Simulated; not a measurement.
A simulated pattern of a form of Mg₃ZnO₄. Kinematic powder pattern with Cu Kα radiation (1.5418 Å), neutral-atom form factors and the Lorentz–polarisation factor, no thermal motion; peaks from 8° to 90° over 1 % of the strongest.

```csv
2θ (°),d (Å),I (%)
20.75,4.282,15
23.27,3.822,43
29.58,3.020,13
36.41,2.468,47
37.91,2.373,15
42.21,2.141,50
42.33,2.135,100
47.59,1.911,6.6
48.86,1.864,12
52.39,1.746,4.9
58.02,1.590,2.9
58.11,1.587,7.8
61.32,1.512,58
61.41,1.510,29
65.56,1.424,2.4
66.59,1.404,2.2
69.62,1.351,2.0
73.37,1.290,7.8
73.53,1.288,15
74.40,1.275,2.7
74.48,1.274,1.8
77.33,1.234,26
81.04,1.187,1.3
81.92,1.176,1.5
82.15,1.173,2.4
84.90,1.142,2.2
89.61,1.094,2.2
```

The cell is a computed one, relaxed with DFT PBE, scalar-relativistic, plane waves, PAW, from a structure search; it needn't be the ground state.

Question: Give the space group, the cell and the sites.

Answer: Space group I4/mmm (No. 139), tetragonal, a = 4.271 Å, c = 8.563 Å. Around Mg on a site of symmetry 4/mmm lie 6 O at 2.10–2.14 Å; around Mg on a site of symmetry -4m2 lie 6 O at 2.14 Å; Zn is surrounded by 6 O at 2.14–2.18 Å; around O on a site of symmetry 4mm lie 5 Mg at 2.10–2.14 Å and 1 Zn at 2.18 Å; O on a site of symmetry mmm has 2 Zn at 2.14 Å and 4 Mg at 2.14 Å.

```cif
data_structure
_symmetry_space_group_name_H-M 'I4/mmm'
_symmetry_Int_Tables_number 139
_cell_length_a 4.2706
_cell_length_b 4.2706
_cell_length_c 8.5635
_cell_angle_alpha 90.000
_cell_angle_beta 90.000
_cell_angle_gamma 90.000
_cell_volume 156.18
loop_
_atom_site_label
_atom_site_type_symbol
_atom_site_symmetry_multiplicity
_atom_site_Wyckoff_symbol
_atom_site_fract_x
_atom_site_fract_y
_atom_site_fract_z
_atom_site_occupancy
Mg1 Mg 2 b 0.50000 0.50000 0.00000 1
Mg2 Mg 4 d 0.50000 0.00000 0.25000 1
Zn1 Zn 2 a 0.00000 0.00000 0.00000 1
O1 O 4 e 0.50000 0.50000 0.24535 1
O2 O 4 c 0.50000 0.00000 0.00000 1
```

This is the computed cell; others can give like lines.

Timing: one of the runs behind this, the PBE cell relaxation (8 atoms in its input), needed 93 s on one thread of Intel Xeon at 2.7 GHz, with a peak memory of 0.57 GiB. Launch command: `dft run input.yaml --threads 1 --pin off --max-ram 2560MiB --backend cpu --events-out ev --progress --plain --runs-dir out`. The host was shared, and the program was a development build.
